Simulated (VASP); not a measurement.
A VASP 6.6.1 single-point calculation on BP

INCAR

```
NSW = 0
IBRION = -1
ISIF = 2
LREAL = .FALSE.
AMIX = 0.1
LASPH = .TRUE.
NBANDS = 11
NELM = 120
SIGMA = 0.02
GGA = PS
EDIFF = 1E-7
ENCUT = 520
PREC = Accurate
IMIX = 1
LWAVE = .FALSE.
LCHARG = .FALSE.
ISMEAR = -1
```

KPOINTS

```
KPOINTS created by Atomic Simulation Environment
0
Gamma
8 8 8
0 0 0
```

POSCAR

```
B  P
 1.0000000000000000
    -0.0390000000000000    2.1120999999999999    2.1572000000000000
     2.1200000000000001   -0.0404000000000000    2.1585000000000001
     2.0979999999999999    2.0914000000000001   -0.0184000000000000
 B   P
   1   1
Cartesian
  0.2102740000000000  2.2203929600000003  2.2794067500000001
  2.0633973000000001  1.9365566900000000  2.0668766600000001
```

The recommended PBE PAW datasets give the neutral cell 8 valence electrons.

Command

```
mpirun -np 1 vasp_std
```

Task: Predict the outcome of this run.

Result: It converged. Results: gap between bands v and c on the k mesh -4.07 eV (bands overlap: a metal); least direct gap on the k mesh 0.50 eV; pressure 15.8 GPa; largest force 0.90 eV/Å. Band v is the last that the valence electrons fill when counted band by band, and c is the next.

OSZICAR

```
N       E                     dE             d eps       ncg     rms          rms(c)
DAV:   1     0.781805114902E+01    0.78181E+01   -0.36888E+03  5720   0.632E+02
DAV:   2    -0.116596981664E+02   -0.19478E+02   -0.18786E+02  7370   0.108E+02
DAV:   3    -0.121938528161E+02   -0.53415E+00   -0.53101E+00  7172   0.149E+01
DAV:   4    -0.121955937080E+02   -0.17409E-02   -0.17401E-02  6459   0.924E-01
DAV:   5    -0.121955986496E+02   -0.49417E-05   -0.49409E-05  7067   0.505E-02    0.745E+00
DAV:   6    -0.120362135422E+02    0.15939E+00   -0.68475E-02  6385   0.109E+00    0.653E+00
DAV:   7    -0.119289994316E+02    0.10721E+00   -0.48307E-02  6778   0.957E-01    0.572E+00
DAV:   8    -0.118564185120E+02    0.72581E-01   -0.29569E-02  6489   0.743E-01    0.499E+00
DAV:   9    -0.118066144856E+02    0.49804E-01   -0.18611E-02  6666   0.593E-01    0.439E+00
DAV:  10    -0.117720725924E+02    0.34542E-01   -0.12354E-02  6459   0.491E-01    0.388E+00
...
DAV:  50    -0.116867990948E+02    0.60499E-06   -0.49300E-08  2902   0.144E-03    0.489E-02
DAV:  51    -0.116867986168E+02    0.47791E-06   -0.38475E-08  2902   0.129E-03    0.439E-02
DAV:  52    -0.116867982382E+02    0.37866E-06   -0.30124E-08  2911   0.115E-03    0.395E-02
DAV:  53    -0.116867979397E+02    0.29851E-06   -0.23592E-08  2875   0.103E-03    0.354E-02
DAV:  54    -0.116867977010E+02    0.23867E-06   -0.18537E-08  2860   0.916E-04    0.318E-02
DAV:  55    -0.116867975135E+02    0.18747E-06   -0.14564E-08  2869   0.820E-04    0.286E-02
DAV:  56    -0.116867973631E+02    0.15045E-06   -0.11483E-08  2875   0.734E-04    0.256E-02
DAV:  57    -0.116867972410E+02    0.12207E-06   -0.90521E-09  2887   0.657E-04    0.230E-02
DAV:  58    -0.116867971462E+02    0.94768E-07   -0.71595E-09  2860   0.589E-04
   1 F= -.11686797E+02 E0= -.11686357E+02  d E =-.880733E-03
```

Standard output (part)

```
POSCAR found type information on POSCAR B P
 POSCAR found :  2 types and       2 ions
 LDA part: xc-table for (Slater+PW92), standard interpolation
 POSCAR, INCAR and KPOINTS ok, starting setup
 WAVECAR not read
 entering main loop
```

On sound settings PBEsol gives a gap of -4.07 eV on its mesh and a pressure of 15.8 GPa for the intended cell.

Time and hardware: the VASP run behind this (2 atoms in its input) took 2.1 min of wall time on one MPI rank of Intel Xeon Platinum 8488C. The host was shared with other jobs, which can slow a run.
